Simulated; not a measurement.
# Trial structures of AlB₃Sb₄: starts and ends

These are results of DFT PBE, scalar-relativistic, plane waves, PAW, not measurements. Settings: cutoff 420 eV, Γ-centred meshes spaced at most about 0.3 Å⁻¹, and about 0.25 Å⁻¹ or finer for metals (2π included), Gaussian smearing. No spin polarisation in the final relaxations.

Each guess was relaxed in cell and atoms at zero pressure, within the symmetry of its start. All energies are static (0 K, no zero-point motion). Coordination counts Sb atoms around Al and B (those within 1.25 times the shortest such distance or 1.15 times the sum of covalent radii). For orderings, «n of Z unlike» gives the unlike atoms among the Z nearest shared sites at the start, averaged over those sites.

| guess | made from | start group | V start (Å³/atom) | end group | V end (Å³/atom) | coordination at the end | gap on mesh (eV) | E over the lowest end (meV/atom) |
| --- | --- | --- | --- | --- | --- | --- | --- | --- |
| 1 | Al/B on zinc blende sites, 6.0 of 12 unlike | I-42m | 19.9 | I-42m | 21.0 | Al 4, B 4 | 0.30 | 0 |
| 2 | Al/B on zinc blende sites, 5.0 of 12 unlike | Amm2 | 19.9 | ? | ? | ? | ? | ? |
| 3 | Al/B on zinc blende sites, 6.0 of 12 unlike | P-43m | 19.9 | P-43m | 21.2 | Al 4, B 4 | 0 | 45 |
| 4 | Al/B on wurtzite sites, 3.0 of 12 unlike | P3m1 | 19.9 | P3m1 | 20.9 | Al 4, B 4 | 0 | 19 |

Guess 2 as it starts:

```
Al B Sb
1.0
     3.83200    0.00000    0.00000
     0.00000    3.83200    5.41927
     0.00000   -3.83200    5.41927
Al B Sb
1 3 4
Direct
  0.00000 0.00000 0.00000
  0.50000 0.50000 0.00000
  0.50000 0.00000 0.50000
  0.00000 0.50000 0.50000
  0.50000 0.87500 0.87500
  0.00000 0.37500 0.87500
  0.00000 0.87500 0.37500
  0.50000 0.37500 0.37500
```

Task: Predict the end of this guess and its energy over the lowest end.

Result: It ends in Al and B ordered on zinc blende sites, space group Amm2 (No. 38), with a = 3.880 Å, b = 7.857 Å, c = 11.156 Å, 21.3 Å³/atom and no gap; its coordination is Al 4, B 4. It lies 49 meV/atom over the lowest end, within the noise of guess 3 and so the highest of the set. Counting Sb atoms around Al and B, this end and the lowest (guess 1) both have Al 4, B 4.

```
CELL_PARAMETERS angstrom
3.88044 0.00000 0.00000
0.00000 3.92849 5.57800
0.00000 -3.92849 5.57800
ATOMIC_POSITIONS crystal
Al 0.00000 0.00128 0.00128
B 0.50000 0.50179 0.99697
B 0.50000 0.99697 0.50179
B 0.00000 0.50233 0.50233
Sb 0.50000 0.85604 0.85604
Sb 0.00000 0.39924 0.86632
Sb 0.00000 0.86632 0.39924
Sb 0.50000 0.37604 0.37604
```

Energies over the elements count from the elements' standard structures at the same level, with no fitted energy shifts.

Task: Is the lowest end bound against the elements?

Result: No: its formation energy is +0.359 eV/atom. It can't be a ground state, since the elements alone are lower.

The k mesh leaves some 4 meV/atom of noise in the energy of each metallic cell. Spin–orbit coupling, which can matter for Sb, is left out. Kohn–Sham gaps at this level usually fall short of measured ones. The missing spin–orbit coupling can work the other way here. The zero gap of P-43m may come from the functional, which often closes small gaps, or the cell may be a true semimetal. Cells relaxed within their symmetry can be saddle points. A lower structure may well exist outside this small set. Some types were kept out of the candidates beforehand, so the set may lack a known form.

The ordering energies don't follow the number of unlike neighbours: guesses 1 and 3 share the same count yet lie 45 meV/atom apart, while the wurtzite ordering, with the fewest unlike contacts, comes second. Since Al and B are isovalent and every end keeps fourfold coordination, the differences probably reflect strain more than electron counting. Al–Sb bonds want to be much longer than B–Sb bonds, and Sb must shift off its ideal site to serve both. In guesses 1 and 3 every Sb has the same mix of Al and B around it, but the tetragonal symmetry leaves Sb more freedom to move than the cubic one, which would favour I-42m.

Reordering the cations can't cure the instability against the elements, because the whole spread among the ends is small beside +0.359 eV/atom. The likely root is the B–Sb bond: the size mismatch gives poor overlap and there is little ionic gain, while elemental boron has a very strong covalent network to give up. Decomposition into the binary antimonides remains untested.

Run times: 4 of the runs behind this (PBE cell relaxation; inputs of 8 atoms) took 3.7 to 8.6 min of wall time each, on one thread of Intel Xeon at 2.5 GHz (Skylake/Cascade Lake). Launch command: `dft run input.yaml --threads 1 --pin off --max-ram 2560MiB --backend cpu --events-out ev --progress --plain --runs-dir out`. The hosts were shared with other jobs. The program was a development build.
